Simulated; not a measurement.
Cu Kα1 powder pattern (kinematic, no thermal factors).
```json
{"2θ (°)": "14.34", "relative intensity": "100"}
{"2θ (°)": "24.97", "relative intensity": "8"}
{"2θ (°)": "27.12", "relative intensity": "24"}
{"2θ (°)": "27.52", "relative intensity": "14"}
{"2θ (°)": "28.91", "relative intensity": "9"}
{"2θ (°)": "34.13", "relative intensity": "33"}
{"2θ (°)": "37.19", "relative intensity": "21"}
{"2θ (°)": "38.57", "relative intensity": "10"}
{"2θ (°)": "40.34", "relative intensity": "2"}
{"2θ (°)": "43.17", "relative intensity": "3"}
{"2θ (°)": "43.98", "relative intensity": "11"}
{"2θ (°)": "45.32", "relative intensity": "20"}
{"2θ (°)": "46.77", "relative intensity": "4"}
{"2θ (°)": "49.17", "relative intensity": "8"}
{"2θ (°)": "50.15", "relative intensity": "1"}
{"2θ (°)": "51.24", "relative intensity": "1"}
{"2θ (°)": "52.80", "relative intensity": "1"}
{"2θ (°)": "53.49", "relative intensity": "8"}
{"2θ (°)": "53.74", "relative intensity": "2"}
{"2θ (°)": "55.92", "relative intensity": "3"}
{"2θ (°)": "56.82", "relative intensity": "7"}
{"2θ (°)": "58.92", "relative intensity": "4"}
{"2θ (°)": "59.90", "relative intensity": "4"}
{"2θ (°)": "62.17", "relative intensity": "5"}
{"2θ (°)": "65.92", "relative intensity": "1"}
{"2θ (°)": "66.14", "relative intensity": "6"}
{"2θ (°)": "69.78", "relative intensity": "2"}
{"2θ (°)": "70.78", "relative intensity": "7"}
{"2θ (°)": "71.88", "relative intensity": "1"}
{"2θ (°)": "73.75", "relative intensity": "6"}
{"2θ (°)": "74.52", "relative intensity": "5"}
{"2θ (°)": "74.93", "relative intensity": "1"}
{"2θ (°)": "78.60", "relative intensity": "3"}
{"2θ (°)": "79.26", "relative intensity": "4"}
{"2θ (°)": "80.42", "relative intensity": "2"}
{"2θ (°)": "80.87", "relative intensity": "1"}
{"2θ (°)": "81.82", "relative intensity": "2"}
{"2θ (°)": "82.67", "relative intensity": "1"}
{"2θ (°)": "84.67", "relative intensity": "1"}
{"2θ (°)": "85.81", "relative intensity": "3"}
{"2θ (°)": "87.20", "relative intensity": "3"}
{"2θ (°)": "88.25", "relative intensity": "2"}
```

The pattern is computed from a structure relaxed with the program, DFT PBE, scalar-relativistic, plane waves, PAW. No spin polarisation. Its elements are Cl, La.

Problem. Give the structure.

Solution. LaCl3.
Space group P6_3/mcm (No. 193). a = 7.126 Å, b = 7.126 Å, c = 7.763 Å, α = 90.00°, β = 90.00°, γ = 120.00°
```csv
atom,site,symmetry,x,y,z
La,2b,-3.m,0.0000,0.0000,0.0000
Cl,6g,m2m,0.7126,0.0000,0.7500
```

A pattern alone doesn't exclude other cells with like lines; this is the one computed.

The structure comes from a generated guess; another structure or a mixture of phases may lie lower. No dispersion correction is applied, so the spacing between layers, chains or molecules is poorly fixed.

Wall-clock times with 8 atoms in the input, where recorded: PBE cell relaxation, 89 s; PBE single point, 4.6 min. They ran on one thread of Intel Xeon at 2.5 GHz (Skylake/Cascade Lake). Launch command: `dft run input.yaml --threads 1 --pin off --max-ram 2560MiB --backend cpu --events-out ev --progress --plain --runs-dir out`. The times give a sense of scale, and aren't a controlled comparison. The hosts were shared, and the program was a development build.
